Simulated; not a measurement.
# ThCr2Si2-type LaNi2P2

The computed numbers are results of PBE, scalar-relativistic (collinear spin) in a plane-wave PAW code at 420 eV, Γ-centred 10×10×10 mesh, 0.05 eV Gaussian smearing. The datasets are the program's generated set soft_2.

```yaml
crystal:
  lattice:
    - [-2.00371, 2.00371, 4.83992]
    - [2.00371, -2.00371, 4.83992]
    - [2.00371, 2.00371, -4.83992]
  atoms:
    - { symbol: La, position: [0.00000, 0.00000, 0.00000] }
    - { symbol: Ni, position: [0.75000, 0.25000, 0.50000] }
    - { symbol: Ni, position: [0.25000, 0.75000, 0.50000] }
    - { symbol: P, position: [0.36860, 0.36860, 0.00000] }
    - { symbol: P, position: [0.63140, 0.63140, 0.00000] }
```

The start was a prototype's sites filled with these elements; the Crystallography Open Database holds the compound in this structure.

Magnetic state: non-magnetic, site spin moments none.

The run above is the reference. The same cell was run again with other input settings; several of them aren't fit for production, so the rows show the settings' effect and aren't properties of the material.

| keys changed | outcome | ΔE (meV/atom) | P (GPa) | gap on the mesh (eV) | cell moment (μB) | largest force component (eV/Å) | SCF iterations | rough core-seconds | new warnings |
| --- | --- | --- | --- | --- | --- | --- | --- | --- | --- |
| none (reference) | converged | 0.0 | 0.0 | metal | 0.00 | 0.000 | – | – | – |
| hamiltonian.xc: "pbe" → "revpbe"; scf.n_extra_bands: 16 | converged | – | 2.2 | metal | 0.00 | 0.089 | 13 | 100 | – |
| hamiltonian.hubbard: {"sites": [{"species": "La", "l": "f", "u_eff": 5.0}], "double_counting": "fll"}; scf.convergence.dr2_threshold: 1e-06 | converged | – | 1.1 | metal | 0.00 | 0.090 | 15 | 130 | filled band counts differ across k points; force scf threshold loose; stress scf threshold loose |
| scf.occupations.method: "gaussian" → "fermi_dirac"; scf.occupations.width: 0.05 → 0.2 | converged | 3.8 | 0.6 | metal | 0.00 | 0.072 | 14 | 100 | – |
| scf.lower_state_search: "off" | converged | 0.0 | 0.0 | metal | 0.00 | 0.000 | 16 | 120 | – |
| scf.lower_state_search: "standard"; scf.occupations.width: 0.05 → null; scf.occupations.method: "gaussian" → "tetrahedron" | converged | 0.0 | 0.0 | metal | 0.00 | 0.000 | 35 | 220 | band table not solved further; tetrahedron derivatives may miss energy slope |

ΔE is the energy with the smearing extrapolated to zero. It is left out where the change alters the Hamiltonian or the spin treatment. The varied runs start from atomic densities (corrected by the program's trained start where that serves), with the default search for lower states unless a row changes it.

(1) What happens with these changes: kpoints.mp_grid.grid: [10, 10, 10] → [12, 12, 12]; accuracy: "low"; scf.convergence.dr2_threshold: 1e-11?

(2) What happens with these changes: basis.ecutwfc: 420 → "33.1 Ry"; accuracy: "high"?

Answers:

(1) outcome converged, ΔE (meV/atom) -0.2, P (GPa) 0.0, gap on the mesh (eV) metal, cell moment (μB) 0.00, largest force component (eV/Å) 0.020, SCF iterations 16, rough core-seconds 170.

(2) outcome converged, ΔE (meV/atom) -0.3, P (GPa) 0.0, gap on the mesh (eV) metal, cell moment (μB) 0.00, largest force component (eV/Å) 0.000, SCF iterations 16, rough core-seconds 100.

2 further runs (cut off, refused for memory, with changed atoms or starts, or in doubt) are left out.

Of the reference: For elements this heavy, spin–orbit coupling would shift levels and gaps; it isn't included here.
